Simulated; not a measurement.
The guess for RuAuCl4 was made by a generator: species swapped into a database cell of NbMoO4 (Cmmm, No. 65), with Ru on the Nb sites, Au on the Mo sites and Cl on the O sites. Its size is a rough estimate.

```xyz
6
Lattice="4.2906 -4.3461 0.0000 4.2906 4.3461 0.0000 0.0000 0.0000 4.0333" Properties=species:S:1:pos:R:3 pbc="T T T"
Ru    4.2906    0.0000    2.0166
Au    0.0000    0.0000    0.0000
Cl    1.7026    0.0000    2.0166
Cl    6.8787    0.0000    2.0166
Cl    4.2906   -1.7179    0.0000
Cl    4.2906    1.7179    0.0000
```

Computed with DFT PBE, scalar-relativistic, plane waves, PAW. Cutoff 420 eV, Gaussian smearing, Γ-centred meshes. Cell and atoms relax first on a coarse mesh, the cell is then made exact in the group found at 0.06 to 0.08 Å, and last on a converged mesh; the steps can't lower the symmetry of their start. Collinear spin, starting moments Ru 1.0 μB.

A guess keeps its type if space group and coordination stay and the shape of the cell changes little (axis ratios within about 15 %, angles within 6°); the volume may change.

Problem. Does this structure survive the relaxation?

Solution. It doesn't keep its type. The symmetry stays Cmmm (No. 65). The volume per atom grows by 3.9 %, from 25.1 to 26.0 Å³. The shortest distance goes from 2.59 Å (Ru–Cl) to 2.36 Å (Ru–Cl). Counting neighbours within 15 % of an atom's shortest distance, the start has Au 6, Cl 3, Ru 6 and the end Au 4, Cl 2/3, Ru 6. In detail, at the end Ru has 6 Cl at 2.36–2.41 Å; Au is surrounded by 4 Cl at 2.51 Å; Cl on a site of symmetry 2mm is surrounded by 1 Ru at 2.36 Å and 2 Au at 2.51 Å; 1 more site not described.

```
Ru Au Cl
1.0
     4.05389   -5.21053    0.00000
     4.05389    5.21053    0.00000
     0.00000    0.00000    3.69850
Ru Au Cl
1 1 4
Direct
  0.50000 0.50000 0.50000
  0.00000 0.00000 0.00000
  0.20894 0.20894 0.50000
  0.79106 0.79106 0.50000
  0.64803 0.35197 0.00000
  0.35197 0.64803 0.00000
```

The last run used collinear spin, a 6×6×8 mesh (in the run's order of axes) for its 6-atom cell and Gaussian smearing of 0.10 eV. No dispersion correction is applied, so the spacing and binding between layers, chains or molecules are poorly described. These runs have no spin–orbit coupling, which can matter for Au. Another magnetic order may lie lower. A later test with randomly moved atoms led to a structure 106 meV/atom lower, so this end is a saddle point or a shallow minimum. Another cell of the same search, in P-1, lies 106 meV/atom lower, so this cell isn't the stable form at this level.

In counts of neighbours, a slash parts the counts of unlike sites.

Timing: 3 of the runs behind this (PBE cell relaxation; inputs of 6 atoms) took 32 s to 6.1 min of wall time each, on 1 to 4 threads of Intel Xeon Platinum 8559C (Emerald Rapids). Launch command of the longest: `dft run input.yaml --threads 4 --pin off --max-ram 10240MiB --backend cpu --events-out ev --progress --plain --runs-dir out`. The hosts were shared, so the times are rough. The program was a development build.
